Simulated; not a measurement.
# Ga started in the widest void in wurtzite GaN, 97 atoms, charge +3

All numbers come from an electronic-structure code (PAW, plane waves, no spin–orbit coupling) at the single k point (¼, ¼, ¼) without its symmetry partners. The atoms were relaxed with PBEsol in a fixed cell; other functionals are single points on those atoms unless said otherwise. The valence top and gap of the host come from its small cell on a dense mesh, with the band extrema sought between the mesh points, lined up by the mean potential, PBEsol gap 1.87 eV, HSE06 gap 3.19 eV. The charge correction uses an assumed dielectric constant of 9.5.

Cell: a = 9.548 Å, b = 11.025 Å, c = 10.371 Å, α = 90.00°, β = 90.00°, γ = 90.00°.

Nearest atoms after relaxation, from the placed atom (for vacancies from the middle of the vacant sites): N at 1.94 Å, N at 1.95 Å, N at 1.95 Å, Ga at 2.41 Å, Ga at 2.41 Å, Ga at 2.42 Å, N at 2.49 Å, N at 2.50 Å.

Chemical potentials μ are those of reference phases of the elements at zero temperature by the same functional (the usual solids, diamond for C, grey Sn, and the molecules H2, N2, O2, F2, Cl2, Br2 and S8).

```csv
functional,E(defect) − E(host) − Σ nμ + q·E_VBM (eV),monopole (eV),alignment (eV),formation energy at E_F = VBM (eV),moment (μB),"wall time, shared host"
PBEsol,0.67,1.87,0.31,2.85,0 (no spin),6.7 s on NVIDIA GB200 (relaxation)
HSE06,-1.07,1.87,0.37,1.17,0 (no spin),36 s on NVIDIA GB200
```

HSE06 one-electron levels near the gap (the ten most localised at most), from the host's valence top, not corrected for the charge's images:

```
level (eV)  spin  filling  atoms sharing it  element of the atom with most weight
     -0.14  both     2.00              52.1                                spread
     -0.05  both     2.00              50.6                                spread
```

All elements are taken at their own reference at once; growth conditions shift these energies, within the limits that competing phases set.

One k point and a cell of this size can leave errors of several tenths of an eV in such numbers.

The inserted Ga sits at ordinary Ga–N bond lengths from its three closest N atoms, while its nearest Ga neighbours are also close, at 2.41 Å. This fits a Ga³⁺ ion that has given up its 4s and 4p valence electrons: attraction to the N anions offsets part of the repulsion from the lattice cations and the strain of squeezing an extra ion into the void. The short Ga–Ga contacts are therefore probably enforced by the site rather than a sign of metal–metal bonding.

The formation energy at the valence top is positive with both functionals but falls from 2.85 to 1.17 eV with HSE06, probably in large part because a deeper valence top counts three times in this charge state. As only Ga is exchanged, these values describe the Ga-rich limit, and N-rich growth would raise them. The cost also climbs steeply with the Fermi level, so this triple donor would matter most as a compensating centre in p-type material. Without other charge states, the donor transition levels remain undetermined.
